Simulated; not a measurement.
Level of theory: DFT PBE, scalar-relativistic, plane waves, PAW. Plane waves to 420 eV, an 18×18×10 mesh through Γ for the 3-atom cell and 0.10 eV Gaussian smearing; no spin polarisation.

Energies over the elements count from the elements' standard structures at the same level, with no fitted energy shifts.

Question: Give a relaxed trial structure of a trigonal metal with formula Ge2Pt, with a formation energy near −0.16 eV/atom and about 18 Å³ per atom, in a cell of 3 atoms. Its symmetry should be P-3m1 (No. 164).

Answer: Ge2Pt, space group P-3m1 (No. 164). Ge has 3 Pt at 2.57 Å and 3 Ge at 2.90 Å; around Pt lie 6 Ge at 2.57 Å.

```cif
data_structure
_symmetry_space_group_name_H-M 'P 1'
_symmetry_Int_Tables_number 1
_cell_length_a 3.4367
_cell_length_b 3.4367
_cell_length_c 5.3918
_cell_angle_alpha 90.000
_cell_angle_beta 90.000
_cell_angle_gamma 120.000
_cell_volume 55.15
loop_
_atom_site_label
_atom_site_type_symbol
_atom_site_fract_x
_atom_site_fract_y
_atom_site_fract_z
_atom_site_occupancy
Ge1 Ge 0.33333 0.66667 0.69647 1
Ge2 Ge 0.66667 0.33333 0.30353 1
Pt1 Pt 0.00000 0.00000 0.00000 1
```

The volume per atom is 18.38 Å³. The density is 10.25 g/cm³ and the formation energy is −0.16 eV/atom. The gap on the 18×18×10 mesh of the 3-atom cell is 0 eV (a metal).

The structure comes from a generated guess, relaxed at this level; another structure or a mixture of phases may lie lower. Other answers may fit too; this one was computed.

Spin–orbit coupling, which can matter for Pt, is left out. Symmetry constrained the relaxation, so the result can be a saddle point.

Wall-clock times with 3 atoms in the input, where recorded: PBE single point, 1.3 s; PBE cell relaxation (3 runs), 20 s to 4.4 min each. They ran on one thread of Intel Xeon at 2.7 GHz. Launch command: `dft run input.yaml --threads 1 --pin off --max-ram 2560MiB --backend cpu --events-out ev --progress --plain --runs-dir out`. This isn't a like-for-like benchmark. The hosts were shared, and the program was a development build.
